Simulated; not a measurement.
The calculation used an electronic-structure code, DFT PBE, scalar-relativistic, plane waves, PAW. Settings: cutoff 420 eV, Γ-centred meshes spaced at most about 0.3 Å⁻¹, and about 0.25 Å⁻¹ or finer for metals (2π included), Gaussian smearing. No spin polarisation.

Each guess is relaxed in cell and atoms at zero pressure, on a coarse mesh first where it starts far from rest and then on a converged one. The steps can't lower the symmetry of the start, but it can rise. Energies are static (0 K, no zero-point motion).

Two unrelaxed guesses for In2Te2S:

A.

Space group P4/mbm (No. 127). a = 8.693 Å, b = 8.693 Å, c = 4.341 Å, α = 90.00°, β = 90.00°, γ = 90.00°
```json
{"atom": "In", "site": "4h", "symmetry": "m.2m", "x": "0.6706", "y": "0.1706", "z": "0.5000"}
{"atom": "Te", "site": "4g", "symmetry": "m.2m", "x": "0.1299", "y": "0.6299", "z": "0.0000"}
{"atom": "S", "site": "2a", "symmetry": "4/m..", "x": "0.0000", "y": "0.0000", "z": "0.0000"}
```

B.

Space group I4/mmm (No. 139). a = 4.697 Å, b = 4.697 Å, c = 12.657 Å, α = 90.00°, β = 90.00°, γ = 90.00°
```csv
atom,site,symmetry,x,y,z
In,4e,4mm,0.0000,0.0000,0.3750
Te,4d,-4m2,0.0000,0.5000,0.2500
S,2a,4/mmm,0.0000,0.0000,0.0000
```

Problem. Do they relax into the same structure? If not, which is lower?

Solution. No. A ends lower, by 30 meV/atom. A: P4/mbm at 32.8 Å³/atom → P4/mbm at 29.4 Å³/atom; B: I4/mmm at 27.9 Å³/atom → I4/mmm at 29.4 Å³/atom. Counting S or Te atoms around In (for each partner element, those within 1.25 times its shortest distance or 1.15 times the sum of covalent radii, where it is the nearest in units of that sum or under 1.3; a plus sign parts groups by distance over the sum of covalent radii), the end of A has In 2+4 and the end of B has In 5. End of A. Conventional cell: a = 7.974 Å, c = 4.622 Å. In is surrounded by 2 Te at 3.02 Å, 1 In at 3.03 Å and 4 Te at 3.52 Å; Te is surrounded by 2 S at 2.89 Å and 2 In at 3.02 Å; S has 4 Te at 2.89 Å. End of B. Conventional cell: a = 5.963 Å, c = 8.270 Å. In has 1 S at 2.60 Å, 4 Te at 3.03 Å and 1 In at 3.07 Å; Te is surrounded by 4 In at 3.03 Å; S is surrounded by 2 In at 2.60 Å.

Ends held by symmetry can be saddle points. Neither end is the lowest form computed: that has space group P-3m1 (No. 164) and lies 281 meV/atom below the better end. Spin–orbit coupling, which can matter for Te, is left out. Some candidate types were left out of the draw beforehand, so a known form may be missing.
